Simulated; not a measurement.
Method: DFT PBE, scalar-relativistic, plane waves, PAW. All cells share a 420 eV cutoff and Γ-centred k meshes spaced at most about 0.3 Å⁻¹ (about 0.25 or finer for metals, 2π included). No spin polarisation.

All energies are static (0 K, no zero-point motion).

Task: Order these relaxed structures of W₂Cl₃ by energy, lowest first, with the energy over the lowest of them.
A.

```cif
data_structure
_symmetry_space_group_name_H-M 'P6_3/mmc'
_symmetry_Int_Tables_number 194
_cell_length_a 3.0642
_cell_length_b 3.0642
_cell_length_c 24.5243
_cell_angle_alpha 90.000
_cell_angle_beta 90.000
_cell_angle_gamma 120.000
_cell_volume 199.41
loop_
_atom_site_label
_atom_site_type_symbol
_atom_site_symmetry_multiplicity
_atom_site_Wyckoff_symbol
_atom_site_fract_x
_atom_site_fract_y
_atom_site_fract_z
_atom_site_occupancy
W1 W 4 f 0.66667 0.33333 0.65594 1
Cl1 Cl 4 f 0.33333 0.66667 0.91426 1
Cl2 Cl 2 c 0.66667 0.33333 0.75000 1
```

B.

```cif
data_structure
_symmetry_space_group_name_H-M 'P-3m1'
_symmetry_Int_Tables_number 164
_cell_length_a 3.8395
_cell_length_b 3.8395
_cell_length_c 8.7602
_cell_angle_alpha 90.000
_cell_angle_beta 90.000
_cell_angle_gamma 120.000
_cell_volume 111.84
loop_
_atom_site_label
_atom_site_type_symbol
_atom_site_symmetry_multiplicity
_atom_site_Wyckoff_symbol
_atom_site_fract_x
_atom_site_fract_y
_atom_site_fract_z
_atom_site_occupancy
W1 W 2 d 0.33333 0.66667 0.10220 1
Cl1 Cl 1 a 0.00000 0.00000 0.00000 1
Cl2 Cl 2 d 0.33333 0.66667 0.71027 1
```

C.

```cif
data_structure
_symmetry_space_group_name_H-M 'P-6m2'
_symmetry_Int_Tables_number 187
_cell_length_a 6.9408
_cell_length_b 6.9408
_cell_length_c 7.3625
_cell_angle_alpha 90.000
_cell_angle_beta 90.000
_cell_angle_gamma 120.000
_cell_volume 307.17
loop_
_atom_site_label
_atom_site_type_symbol
_atom_site_symmetry_multiplicity
_atom_site_Wyckoff_symbol
_atom_site_fract_x
_atom_site_fract_y
_atom_site_fract_z
_atom_site_occupancy
W1 W 3 j 0.79776 0.20224 0.00000 1
W2 W 1 a 0.00000 0.00000 0.00000 1
Cl1 Cl 6 n 0.50141 0.49859 0.77848 1
```

Result: C (0 meV/atom), A (57 meV/atom), B (525 meV/atom). Forms: C P-6m2; A P6_3/mmc; B P-3m1. Counting Cl atoms around W (those within 1.25 times the shortest such distance or 1.15 times the sum of covalent radii; a plus sign parts nearer from farther groups; the shortest distance is added where it is long for a bond; a slash parts the counts of unlike sites): C has W 4/12 from 3.8 Å; A has W 4; B has W 3+3. All come from invented guesses. The lowest form computed isn't among them: it has space group P-3m1 (No. 164), 20.0 Å³/atom and lies 235 meV/atom below the best shown. Even the lowest of the cells shown lies +0.10 eV/atom against the elements.

Weakly bound directions are ill-defined at this level, which has no dispersion term (P-6m2, P6_3/mmc, P-3m1), and this can change margins and order among such cells. These runs have no spin–orbit coupling, which can matter for W. In P-3m1 an odd number of electrons in the primitive cell allows no gap without spin; a larger cell or a magnetic state could open one. A magnetic state wasn't ruled out in cells without spin, among them P-3m1. Cells relaxed within their symmetry can be saddle points. Some candidate types were left out of the draw beforehand, so a known form may be missing.
